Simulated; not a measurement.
Level of theory: DFT PBE, scalar-relativistic, plane waves, PAW. Settings: cutoff 420 eV, Γ-centred meshes spaced at most about 0.3 Å⁻¹, and about 0.25 Å⁻¹ or finer for metals (2π included), Gaussian smearing. No spin polarisation.

These are static total energies at zero pressure.

Two relaxed structures of BaBe5:

A.

```cif
data_structure
_symmetry_space_group_name_H-M 'P6/mmm'
_symmetry_Int_Tables_number 191
_cell_length_a 5.1405
_cell_length_b 5.1405
_cell_length_c 3.7304
_cell_angle_alpha 90.000
_cell_angle_beta 90.000
_cell_angle_gamma 120.000
_cell_volume 85.37
loop_
_atom_site_label
_atom_site_type_symbol
_atom_site_symmetry_multiplicity
_atom_site_Wyckoff_symbol
_atom_site_fract_x
_atom_site_fract_y
_atom_site_fract_z
_atom_site_occupancy
Ba1 Ba 1 a 0.00000 0.00000 0.00000 1
Be1 Be 2 c 0.33333 0.66667 0.00000 1
Be2 Be 3 g 0.50000 0.00000 0.50000 1
```

B.

```cif
data_structure
_symmetry_space_group_name_H-M 'Pmmm'
_symmetry_Int_Tables_number 47
_cell_length_a 3.6220
_cell_length_b 4.1712
_cell_length_c 6.1277
_cell_angle_alpha 90.000
_cell_angle_beta 90.000
_cell_angle_gamma 90.000
_cell_volume 92.58
loop_
_atom_site_label
_atom_site_type_symbol
_atom_site_symmetry_multiplicity
_atom_site_Wyckoff_symbol
_atom_site_fract_x
_atom_site_fract_y
_atom_site_fract_z
_atom_site_occupancy
Ba1 Ba 1 e 0.00000 0.50000 0.00000 1
Be1 Be 2 n 0.00000 0.75933 0.50000 1
Be2 Be 1 h 0.50000 0.50000 0.50000 1
Be3 Be 2 s 0.50000 0.00000 0.33813 1
```

**Question.** Which form is favoured at zero pressure, and by what margin per atom?

**Answer.** B is lower, by 286 meV/atom. A has the CaCu5 type, space group P6/mmm (No. 191), 14.2 Å³/atom and no gap on its mesh; B has space group Pmmm (No. 47), 15.4 Å³/atom and no gap. Counting all near atoms (those within 1.25 times the shortest distance at each site; a plus sign parts nearer from farther groups; a slash parts the counts of unlike sites), A has Ba 18, Be 8/6+6 and B has Ba 18, Be 1+6/8. The lower one is the more open, so pressure narrows the difference. Even the lower one lies +0.18 eV/atom against the reference forms of the elements (uncorrected), so neither is stable at this level. In A, Ba is surrounded by 6 Be at 2.97 Å, 12 Be at 3.18 Å and 2 Ba at 3.73 Å; Be on a site of symmetry -6m2 has 6 Be at 2.38 Å, 3 Ba at 2.97 Å and 3 Be at 2.97 Å; around Be on a site of symmetry mmm lie 4 Be at 2.38 Å, 4 Be at 2.57 Å and 4 Ba at 3.18 Å. In B, around Ba lie 4 Be at 3.25 Å, 12 Be at 3.45–3.56 Å, 2 Ba at 3.62 Å and 2 Ba at 4.17 Å; Be on a site of symmetry m2m is surrounded by 4 Be at 2.01–2.16 Å, 4 Be at 2.30 Å and 2 Ba at 3.25 Å; around Be on a site of symmetry mmm lie 4 Be at 2.11 Å, 4 Be at 2.31 Å and 4 Ba at 3.56 Å; 1 more site not described. Origin: A, invented; B, invented, then shaken at random and relaxed again. Shaken at random and relaxed again, A falls into B, 286 meV/atom lower, so it is a saddle point or a shallow minimum.

Cells without such a test can be saddle points.
